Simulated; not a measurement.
**Al$_{3}$Cu$_{2}$ (Pm-3m)**

These are results of DFT PBE, scalar-relativistic, plane waves, PAW, not measurements.

Cutoff 420 eV; k points 8×8×8 on the computed 5-atom cell (Γ-centred); Gaussian smearing, width 0.10 eV; no spin polarisation.

The structure is relaxed at this level of theory with its symmetry kept, and needn't be the ground state of this composition.

Space group Pm-3m (No. 221). a = 4.515 Å, b = 4.515 Å, c = 4.515 Å, α = 90.00°, β = 90.00°, γ = 90.00°
| atom | site | symmetry | x | y | z |
| --- | --- | --- | --- | --- | --- |
| Al | 3d | 4/mm.m | 0.5000 | 0.0000 | 0.0000 |
| Cu | 1b | m-3m | 0.5000 | 0.5000 | 0.5000 |
| Cu | 1a | m-3m | 0.0000 | 0.0000 | 0.0000 |

| Property | Result |
| --- | --- |
| Space group | Pm-3m (No. 221) |
| Volume per atom | 18.41 Å³ |
| Formation energy from the elements' standard states (uncorrected) | +0.402 eV/atom |
| Kohn–Sham band gap | none (metal) |
| Density of states at the Fermi level | 1.3 states/eV per cell |
| Orbital (Löwdin) character within 0.5 eV of the Fermi level | Al 3p 45 %, Al 3s 25 %, Cu 4s 14 %, Cu 3d 9 %, unprojected 7 % |
| Bader charge by site (e) | Al (3 in the cell) 1.33, Cu (1 in the cell) -0.45, Cu (1 in the cell) -3.53 |

The cell was found from a structure generator's guess, not taken from experiment. Löwdin shares on free-atom orbitals overweight diffuse shells.

Wall times with 5 atoms in the input, where recorded: PBE cell relaxation, 35 s; PBE single point, 2.4 min. They ran on one thread of Arm Neoverse N1. Launch command: `dft run input.yaml --threads 1 --pin off --max-ram 2048MiB --backend cpu --events-out ev --progress --plain --runs-dir out`. Each time covers all that its run computed. The hosts were shared, and the program was a development build.
